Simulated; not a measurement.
Level of theory: DFT PBE, scalar-relativistic, plane waves, PAW, and for the lanthanide a 4f-in-core norm-conserving potential. Settings: cutoff 690 eV, Γ-centred meshes spaced at most about 0.3 Å⁻¹, and about 0.25 Å⁻¹ or finer for metals (2π included), Gaussian smearing. No spin polarisation.

Each guess is relaxed in cell and atoms at zero pressure, on a coarse mesh first where it starts far from rest and then on a converged one. The steps can't lower the symmetry of the start, but it can rise. Energies are static (0 K, no zero-point motion).

Two unrelaxed guesses for LiTbBr3:

A.

```cif
data_structure
_symmetry_space_group_name_H-M 'P6/mmm'
_symmetry_Int_Tables_number 191
_cell_length_a 5.5332
_cell_length_b 5.5332
_cell_length_c 5.3239
_cell_angle_alpha 90.000
_cell_angle_beta 90.000
_cell_angle_gamma 120.000
_cell_volume 141.16
loop_
_atom_site_label
_atom_site_type_symbol
_atom_site_symmetry_multiplicity
_atom_site_Wyckoff_symbol
_atom_site_fract_x
_atom_site_fract_y
_atom_site_fract_z
_atom_site_occupancy
Li1 Li 1 a 0.00000 0.00000 0.00000 1
Tb1 Tb 1 b 0.00000 0.00000 0.50000 1
Br1 Br 3 f 0.50000 0.00000 0.00000 1
```

B.

```cif
data_structure
_symmetry_space_group_name_H-M 'Pm-3m'
_symmetry_Int_Tables_number 221
_cell_length_a 5.0462
_cell_length_b 5.0462
_cell_length_c 5.0462
_cell_angle_alpha 90.000
_cell_angle_beta 90.000
_cell_angle_gamma 90.000
_cell_volume 128.50
loop_
_atom_site_label
_atom_site_type_symbol
_atom_site_symmetry_multiplicity
_atom_site_Wyckoff_symbol
_atom_site_fract_x
_atom_site_fract_y
_atom_site_fract_z
_atom_site_occupancy
Li1 Li 1 a 0.00000 0.00000 0.00000 1
Tb1 Tb 1 b 0.50000 0.50000 0.50000 1
Br1 Br 3 d 0.50000 0.00000 0.00000 1
```

Task: Do they relax into the same structure? If not, which is lower?

Result: No. B ends lower, by 1.27 eV/atom. A: P6/mmm at 28.2 Å³/atom → P6/mmm at 37.8 Å³/atom; B: Pm-3m at 25.7 Å³/atom → Pm-3m (cubic perovskite type) at 24.6 Å³/atom. Counting Br atoms around Li and Tb (those within 1.25 times the shortest such distance or 1.15 times the sum of covalent radii, 1.27 where that leaves under three; the shortest distance is added where it exceeds 1.18 times the sum of covalent radii), the end of A has Li 6 from 3.2 Å, Tb 12 from 4.2 Å and the end of B has Li 6, Tb 12. End of A. Conventional cell: a = 6.360 Å, c = 5.398 Å. Around Li lie 2 Tb at 2.70 Å and 6 Br at 3.18 Å; around Tb lie 2 Li at 2.70 Å; around Br lie 4 Br at 3.18 Å and 2 Li at 3.18 Å. End of B. Conventional cell: a = 4.976 Å. Li has 6 Br at 2.49 Å; Tb has 12 Br at 3.52 Å; Br has 2 Li at 2.49 Å, 4 Tb at 3.52 Å and 8 Br at 3.52 Å.

Ends held by symmetry can be saddle points. Neither end is the lowest form computed: that has space group P4mm (No. 99) and lies 174 meV/atom below the better end. In Pm-3m, P6/mmm an odd number of valence electrons (the lanthanide is held trivalent, its 4f shell in the core) allows no gap without spin; another valence of the lanthanide, a larger cell or a magnetic state could open one. Some candidate types were left out of the draw beforehand, so a known form may be missing.

The lanthanide is trivalent by construction, without f bands, f moments or other valences.
